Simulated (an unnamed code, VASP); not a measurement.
## KH in VASP and in the unnamed code

INCAR

```
SYSTEM = KH
PREC = Accurate
ENCUT = 520
EDIFF = 1E-7
ISMEAR = 0
SIGMA = 0.01
LREAL = .False.
LASPH = .True.
NELM = 100
ALGO = Fast
ISIF = 2
LWAVE = .False.
LCHARG = .False.
GGA = PE
NBANDS = 18
```

KPOINTS

```
Automatic mesh
0
Gamma
  6 6 4
  0 0 0
```

Contents of POSCAR:

```
KH
1.0
    3.8961129364      0.0000000000      0.0000000000
   -1.9480564682      3.3741327790      0.0000000000
    0.0000000000      0.0000000000      6.8644591040
K H
2 2
Direct
    0.0000000000      0.0000000000      0.0000000000
    0.0000000000      0.0000000000      0.5000000000
    0.3333333333      0.6666666667      0.2500000000
    0.6666666667      0.3333333333      0.7500000000
```

Input for the unnamed code:

```yaml
crystal:
  lattice:
    - [3.8961129364, 0.0, 0.0]
    - [-1.9480564682, 3.374132779, 0.0]
    - [0.0, 0.0, 6.864459104]
  atoms:
    - { symbol: K, position: [0.0, 0.0, 0.0] }
    - { symbol: K, position: [0.0, 0.0, 0.5] }
    - { symbol: H, position: [0.3333333333, 0.6666666667, 0.25] }
    - { symbol: H, position: [0.6666666667, 0.3333333333, 0.75] }
kpoints:
  mp_grid: { grid: [6, 6, 4] }
hamiltonian:
  xc: pbe
scf:
  occupations: { method: fixed }
output:
  optics:
    e_range: [0, 17]
    de: 0.05
    sigma: 0.1
    bands: { spectra_wanted_up_to: 17 }
```

Alike in both runs: task single point; functional PBE; k mesh 6 × 6 × 4; no spin polarisation.

|  | VASP | unnamed code |
| --- | --- | --- |
| version | VASP 6.6.1 | unnamed code |
| potentials or method | VASP PAW PBE potentials, release 64 (K_sv, H) | plane waves, PAW |
| plane-wave cutoff (eV) | 520 | 420 |
| occupations | gaussian, width 0.01 eV | fixed |
| valence electrons in the cell | 20 | 20 |

```csv
,VASP,unnamed code,unnamed code less VASP
gap on the k mesh at the Fermi level (eV),3.43,3.43,+0.001
```

A k mesh can miss the band edges.

Cost of the runs:

- unnamed code: 12 s of wall time on 4 threads of an Intel Xeon Platinum 8259CL (Skylake/Cascade Lake), started by `dft run input.yaml --threads 4 --pin off --max-ram 3686MiB --backend cpu --events-out ev --progress --plain --runs-dir out`.

Each time is that of a single run on a host shared with other jobs, which can slow it. A time includes anything else that the run computed. The unnamed code was a development build.
